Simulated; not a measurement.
Energy ranking of Hf3ZrSe8 structures

The calculation used DFT PBE, scalar-relativistic, plane waves, PAW. Settings: cutoff 420 eV, Γ-centred meshes spaced at most about 0.3 Å⁻¹ (2π included), Gaussian smearing. No spin polarisation.

The zero of energy is the elements' standard structures at the same level; no fitted shifts are applied.

Temperature and zero-point effects are left out. The comparison covers the computed candidates alone. No dispersion correction is applied, so the spacing and binding between layers, chains or molecules are poorly described (P-3m1 at 28.9 Å³/atom, P2/m), and this can change margins and order among such cells. These runs have no spin–orbit coupling, which can matter for Hf. Kohn–Sham gaps at this level usually fall short of measured ones. The reference form of Se is held partly by dispersion forces, which this level lacks.

Invented guesses were relaxed alike, and ends that match in structure were merged. ΔE counts from the first row. Coordination counts Se atoms around Hf and Zr (those within 1.25 times the shortest such distance or 1.15 times the sum of covalent radii, 1.27 where that leaves under three). The ends were matched against large subsets of the Crystallography Open Database and the Materials Project, so a missing match doesn't prove that a structure is unreported.

```tsv
#	reached from	type and space group	atoms	Å³/atom	coordination	ΔE (meV/atom)	gap on mesh (eV)	in databases
1	Zr and Hf ordered on cadmium iodide sites	P-3m1 (No. 164)	12	28.9	Hf 6, Zr 6	0	0.43	no match
2	Zr and Hf ordered on cadmium iodide sites	P2/m (No. 10)	12	28.9	Hf 6, Zr 6	0	0.50	no match
3	Zr and Hf ordered on cadmium iodide sites	P-3m1 (No. 164)	12	28.9	Hf 6, Zr 6	0	0.49	no match
```

The first two are tied within the noise. The first: Space group P-3m1 (No. 164), trigonal, a = 3.779 Å, c = 28.016 Å. Zr has 6 Se at 2.70 Å; around Hf on a site of symmetry -3m lie 6 Se at 2.69 Å; around Hf on a site of symmetry 3m lie 6 Se at 2.69 Å; Se on its first site has 3 Hf at 2.69 Å; around Se on its second site lie 3 Hf at 2.69 Å; 2 more sites not described. Its energy over the elements is −1.346 eV/atom. Whether it is stable depends on the other phases of the system, which aren't compared here. An observed structure of this formula, if there is one, may be missing.

```cif
data_structure
_symmetry_space_group_name_H-M 'P 1'
_symmetry_Int_Tables_number 1
_cell_length_a 3.7793
_cell_length_b 3.7793
_cell_length_c 28.0165
_cell_angle_alpha 90.000
_cell_angle_beta 90.000
_cell_angle_gamma 120.000
_cell_volume 346.55
loop_
_atom_site_label
_atom_site_type_symbol
_atom_site_fract_x
_atom_site_fract_y
_atom_site_fract_z
_atom_site_occupancy
Zr1 Zr 0.00000 0.00000 0.50000 1
Hf1 Hf 0.00000 0.00000 0.00000 1
Hf2 Hf 0.00000 0.00000 0.25076 1
Hf3 Hf 0.00000 0.00000 0.74924 1
Se1 Se 0.33333 0.66667 0.05615 1
Se2 Se 0.33333 0.66667 0.30691 1
Se3 Se 0.33333 0.66667 0.55683 1
Se4 Se 0.33333 0.66667 0.80539 1
Se5 Se 0.66667 0.33333 0.19461 1
Se6 Se 0.66667 0.33333 0.44317 1
Se7 Se 0.66667 0.33333 0.69309 1
Se8 Se 0.66667 0.33333 0.94385 1
```

The second: Space group P2/m (No. 10), monoclinic, a = 6.545 Å, b = 7.559 Å, c = 7.007 Å, β = 90.1°. Zr is surrounded by 6 Se at 2.70–2.71 Å and 6 Hf at 3.78 Å; Hf on a site of symmetry 2 has 6 Se at 2.69 Å, 4 Hf at 3.78 Å and 2 Zr at 3.78 Å; Hf on a site of symmetry 2/m has 6 Se at 2.69 Å, 4 Hf at 3.78 Å and 2 Zr at 3.78 Å; around Se on a site of symmetry 1 lie 2 Hf at 2.69 Å and 1 Zr at 2.70 Å; 2 more sites not described. Counting Se atoms around Hf and Zr, the first and the second both have Hf 6, Zr 6. Shaken at random and relaxed again, row 2 came back. Cells without such a test can be saddle points.

```
CELL_PARAMETERS angstrom
6.54536 0.00000 0.00000
0.00000 7.55856 0.00000
-0.01186 0.00000 7.00738
ATOMIC_POSITIONS crystal
Zr 0.00000 0.00000 0.00000
Hf 0.50000 0.74985 0.00000
Hf 0.00000 0.50000 0.00000
Hf 0.50000 0.25015 0.00000
Se 0.83185 0.74839 0.77470
Se 0.33260 0.50000 0.77530
Se 0.83185 0.25161 0.77470
Se 0.33537 0.00000 0.77467
Se 0.16815 0.74839 0.22530
Se 0.66740 0.50000 0.22470
Se 0.16815 0.25161 0.22530
Se 0.66463 0.00000 0.22533
```
